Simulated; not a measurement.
**EuO, one cell by several methods**

```yaml
crystal:
  lattice:
    - [0.00000, 2.73259, 2.73259]
    - [2.73259, 0.00000, 2.73259]
    - [2.73259, 2.73259, 0.00000]
  atoms:
    - { symbol: Eu, position: [0.00000, 0.00000, 0.00000] }
    - { symbol: O, position: [0.25000, 0.25000, 0.25000] }
```

Atoms are numbered in the order listed.

The structure comes from a relaxation in the same program, started in the zincblende type, and has space group F-43m. Whether it is a known phase or the ground state wasn't checked.

Where the f shell is localised, expect the real compound to differ from this run without U.

Other magnetic orders may lie lower; this is the state that the run reached.

Spin–orbit coupling is left out, though it moves levels of the heavy atoms by tenths of an eV or more.

Levels of theory: DFT, PBE, PAW with the program's default frozen-core files, scalar-relativistic; DFT, PBE, all-electron PAW with datasets made for the crystal, scalar-relativistic; DFT, PBE, all-electron LAPW, scalar-relativistic.

For PAW: a Γ-centred 11×11×11 k mesh, Fermi–Dirac smearing of 0.08 eV, cutoff 420 eV, spin-polarised from start moments Eu1 7 μB. The crystal-made all-electron datasets (AE datasets) take a cutoff of 320 eV at this cell. LAPW targets a basis error of 0.5 meV/atom. The runs share mesh, smearing and spin set-up. Plane-wave (PAW) pressures include the program's estimate of the Pulay term.

Stress and pressure are positive in compression.

Levels count from the Fermi level.

```csv
quantity,PAW,AE datasets,LAPW
pressure (GPa),?,0.13,0.13
moment of the cell (μB),6.962,6.963,6.963
highest filled spin-up level at K (eV),-0.277,-0.276,-0.276
lowest empty spin-up level at K (eV),?,0.210,0.210
highest filled spin-up level at X (eV),-0.383,-0.386,-0.386
lowest empty spin-up level at X (eV),?,0.284,0.284
highest filled spin-up level at Γ (eV),-0.468,-0.471,-0.470
lowest empty spin-up level at Γ (eV),0.096,0.099,0.099
```

Question: What belongs in the row "lowest empty spin-up level at K (eV)", column "PAW"?

Answer: 0.205.

Question: Give the missing entry: row "pressure (GPa)", column "PAW".

Answer: 0.01.

Question: What belongs in the row "lowest empty spin-up level at X (eV)", column "PAW"?

Answer: 0.278.

Time and hardware: 3 timed runs behind this (inputs of 2 atoms) needed 36 s to 2.3 min of wall time each, on one thread (processor not recorded). The program was a development build.
